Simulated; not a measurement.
All numbers below come from DFT PBE, scalar-relativistic, plane waves, PAW. Settings: cutoff 420 eV, Γ-centred meshes spaced at most about 0.3 Å⁻¹, and about 0.25 Å⁻¹ or finer for metals (2π included), Gaussian smearing. No spin polarisation.

All energies are static (0 K, no zero-point motion).

Two relaxed structures of In2Ge:

A.

```
In Ge
1.0
     3.46589    0.00000    0.00000
    -1.73294    3.00155    0.00000
     0.00000    0.00000   14.56960
In Ge
4 2
Direct
  0.33333 0.66667 0.59221
  0.66667 0.33333 0.09221
  0.33333 0.66667 0.90779
  0.66667 0.33333 0.40779
  0.33333 0.66667 0.25000
  0.66667 0.33333 0.75000
```

B.

```
In Ge
1.0
    -1.91005    1.91005    5.05083
     1.91005   -1.91005    5.05083
     1.91005    1.91005   -5.05083
In Ge
2 1
Cartesian
  0.0000 0.0000 6.6514
  0.0000 0.0000 3.4503
  0.0000 0.0000 0.0000
```

**Question.** Which is lower in energy, and by how much?

**Answer.** B is lower, by 13 meV/atom. A has the anti-2H molybdenite type, space group P6_3/mmc (No. 194), 25.3 Å³/atom and no gap on its mesh; B has the MoSi2 (C11b) type, space group I4/mmm (No. 139), 24.6 Å³/atom and no gap. Counting Ge atoms around In (those within 1.25 times the shortest such distance or 1.15 times the sum of covalent radii, 1.27 where that leaves under three; a plus sign parts nearer from farther groups; the shortest distance is added where it exceeds 1.18 times the sum of covalent radii), A has In 3 and B has In 4+1 from 3.1 Å. Even the lower one lies +0.15 eV/atom against the reference forms of the elements (uncorrected), so neither is stable at this level. In A, around In lie 3 Ge at 3.05 Å and 9 In at 3.35–3.47 Å; Ge is surrounded by 6 In at 3.05 Å and 6 Ge at 3.47 Å. In B, In is surrounded by 4 Ge at 3.14 Å, 5 In at 3.20–3.27 Å, 1 Ge at 3.45 Å and 4 In at 3.82 Å; Ge has 8 In at 3.14 Å, 2 In at 3.45 Å and 4 Ge at 3.82 Å. Both come from invented guesses.

For metals, differences of a few meV/atom aren't resolved. Cells relaxed within their symmetry can be saddle points.
